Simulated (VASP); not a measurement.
Wanted: the native input for a VASP 6.6.1 run.

- Task: single point
- Functional: PBE
- Potentials or basis: VASP PAW PBE potentials, release 64 (Fe)
- Cutoff: 520 eV
- k mesh: 9 × 9 × 9
- Occupations: gaussian, width 0.1 eV
- Spin: no spin polarisation
- Dipole correction: no
- Further INCAR settings: ALGO = Fast; EDIFF = 1e-07; NBANDS = 33

The structure of Fe lies in POSCAR:

```
Fe
1.0
    4.8521347132      2.8013812828      0.8107723232
   -4.8521347132      2.8013812828      0.8107723232
    0.0000000000     -5.6027625656      0.8107723232
Fe
6
Direct
    0.4684546466      0.2225276689      0.0669661479
    0.0669661479      0.4684546466      0.2225276689
    0.2225276689      0.0669661479      0.4684546466
    0.5315453534      0.7774723311      0.9330338521
    0.9330338521      0.5315453534      0.7774723311
    0.7774723311      0.9330338521      0.5315453534
```

The cell was built by a generator and needn't be a form met in nature.

The input as run:

INCAR

```
SYSTEM = Fe
  PREC = Accurate
  ENCUT = 520
  EDIFF = 1E-7
  ISMEAR = 0
  SIGMA = 0.1
  LREAL = .False.
  LASPH = .True.
  NELM = 100
  ALGO = Fast
  ISIF = 2
  LWAVE = .False.
  LCHARG = .False.
  GGA = PE
  NBANDS = 33
```

KPOINTS

```
regular mesh
0
Gamma
  9 9 9
  0 0 0
```

Potentials or basis: VASP PAW PBE potentials, release 64 (Fe).

Launch:

```console
$ cat potpaw_PBE.64/Fe/POTCAR > POTCAR
$ mpirun -np 1 vasp_std > vasp.out
```

It gave:

```json
{
 "Pressure": "-0.7 GPa",
 "Largest force": "0.025 eV/Å",
 "Band gap on the k mesh": "none (metal or under the smearing width)"
}
```

Caveat: the run has no spin polarisation.

Run time: 13 min on 1 thread of Intel(R) Xeon(R) Platinum 8259CL CPU @ 2.50GHz (Skylake/Cascade Lake), with other jobs on the host, peak memory 0.38 GiB.
